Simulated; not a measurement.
Molecular dynamics on a 2×2×1 supercell (16 atoms) of In2PN (ordering on zincblende), relaxed with r2SCAN. Forces come from PBEsol: a Langevin thermostat at fixed volume, 450 K, steps of 1.5 fs. Spin polarisation is off, nuclei are classical, and the run is far too short for thermal averages. The structure comes from a prototype and may be hypothetical.

```yaml
crystal:
  lattice:
    - [7.7243473837, 0.0, 0.0]
    - [0.0, 7.7243473837, 0.0]
    - [0.0, 0.0, 5.4270904366]
  atoms:
    - { symbol: "N", position: [0.0, 0.0, 0.0] }
    - { symbol: In, position: [0.0, 0.25, 0.7917517669] }
    - { symbol: P, position: [0.25, 0.25, 0.5] }
    - { symbol: In, position: [0.25, 0.0, 0.2082482331] }
    - { symbol: "N", position: [0.0, 0.5, 0.0] }
    - { symbol: In, position: [0.0, 0.75, 0.7917517669] }
    - { symbol: P, position: [0.25, 0.75, 0.5] }
    - { symbol: In, position: [0.25, 0.5, 0.2082482331] }
    - { symbol: "N", position: [0.5, 0.0, 0.0] }
    - { symbol: In, position: [0.5, 0.25, 0.7917517669] }
    - { symbol: P, position: [0.75, 0.25, 0.5] }
    - { symbol: In, position: [0.75, 0.0, 0.2082482331] }
    - { symbol: "N", position: [0.5, 0.5, 0.0] }
    - { symbol: In, position: [0.5, 0.75, 0.7917517669] }
    - { symbol: P, position: [0.75, 0.75, 0.5] }
    - { symbol: In, position: [0.75, 0.5, 0.2082482331] }
kpoints:
  mp_grid: { grid: [2, 2, 2] }
hamiltonian:
  xc: pbesol
scf:
  occupations: { method: fermi_dirac, width: 0.039 }
md:
  ensemble: nvt_langevin
  temperature: 450
  timestep: 1.5
  n_steps: 30
  initial_velocities: maxwell_boltzmann
  seed: 9721
```

Command: `dft run input.yaml --threads 4 --pin off --max-ram 3686MiB --backend cpu --events-out ev --progress --plain --runs-dir out`. It took 98 s on 4 threads of Arm Neoverse V1, with other jobs on the host; peak host memory 1.1 GiB.

| step | t (fs) | T (K) | free energy F from step 0 (meV/atom) | kinetic energy (meV/atom) | largest force (eV/Å) |
| --- | --- | --- | --- | --- | --- |
| 0 | 0 | 422 | 0.0 | 54.5 | 0.07 |
| 1 | 1.5 | 394 | 0.3 | 50.9 | 0.14 |
| 2 | 3 | 359 | 1.2 | 46.4 | 0.27 |
| 3 | 4.5 | 370 | 2.5 | 47.8 | 0.40 |
| 4 | 6 | 352 | 4.4 | 45.5 | 0.53 |
| 5 | 7.5 | 332 | 6.6 | 42.9 | 0.68 |
| 6 | 9 | 317 | 9.0 | 41.0 | 0.80 |
| 7 | 10.5 | 331 | 11.6 | 42.8 | 0.92 |
| 8 | 12 | 323 | 14.2 | 41.8 | 1.06 |
| 9 | 13.5 | 318 | 16.8 | 41.1 | 1.19 |
| 10 | 15 | 312 | 19.3 | 40.4 | 1.32 |
| 11 | 16.5 | 313 | 21.7 | 40.4 | 1.44 |
| 12 | 18 | 295 | 23.8 | 38.1 | 1.54 |
| 13 | 19.5 | 308 | 25.6 | 39.8 | 1.62 |
| 14 | 21 | 289 | 27.3 | 37.3 | 1.70 |
| 15 | 22.5 | 255 | 28.6 | 33.0 | 1.75 |
| 16 | 24 | 269 | 29.4 | 34.8 | 1.77 |
| 17 | 25.5 | 282 | 29.8 | 36.5 | 1.77 |
| 18 | 27 | 300 | 30.0 | 38.8 | 1.75 |
| 19 | 28.5 | 307 | 30.1 | 39.7 | 1.73 |
| 20 | 30 | 318 | 30.1 | 41.1 | 1.70 |
| 21 | 31.5 | 312 | 30.0 | 40.4 | 1.66 |
| 22 | 33 | 322 | 29.9 | 41.6 | 1.61 |
| 23 | 34.5 | 357 | 30.0 | 46.1 | 1.55 |
| 24 | 36 | 346 | 30.5 | 44.7 | 1.51 |
| 25 | 37.5 | 350 | 31.6 | 45.3 | 1.49 |
| 26 | 39 | 376 | 33.0 | 48.6 | 1.49 |
| 27 | 40.5 | 364 | 34.8 | 47.0 | 1.50 |
| 28 | 42 | 350 | 37.1 | 45.2 | 1.50 |
| 29 | 43.5 | 292 | 39.7 | 37.8 | 1.52 |
| 30 | 45 | 303 | 42.4 | 39.2 | 1.60 |

The temperature starts at 422 K, is lowest at step 15 (255 K, 22.5 fs) and ends at 303 K. The thermostat hasn't had time to restore it. The atoms start on their lattice sites with kinetic energy alone, so much of it first passes into potential energy. By the last step the atoms have moved 0.12 Å in the root mean square, the drift of the whole cell taken out, 0.16 Å at most.

Positions (Å) and forces (eV/Å) at step 30:
```
N   -0.024   0.069   0.037     0.240  -1.418   0.300
In  -0.044   1.804   4.337    -0.171   1.286  -0.941
P    1.824   1.966   2.640    -0.138  -0.796  -0.092
In   1.926  -0.107   1.113     0.255   0.926   0.327
N   -0.091   3.789  -0.133     0.854   0.686   0.634
In   0.037   5.838   4.368    -0.273  -0.437  -0.352
P    1.842   5.678   2.624     0.655   0.900   1.071
In   2.002   3.860   1.071    -0.323  -0.550  -0.920
N    3.858   0.116  -0.054    -0.303  -0.514   0.273
In   3.721   1.973   4.193     0.981   0.386   0.167
P    5.780   1.971   2.701    -0.326  -0.212  -0.286
In   5.768  -0.037   1.114    -0.231   0.630   0.547
N    3.940   3.959  -0.043    -0.652  -0.299  -0.037
In   3.883   5.897   4.321    -0.574  -0.225  -0.642
P    5.814   5.782   2.767     0.035   0.468  -0.148
In   5.833   3.956   1.093    -0.031  -0.833   0.098
```
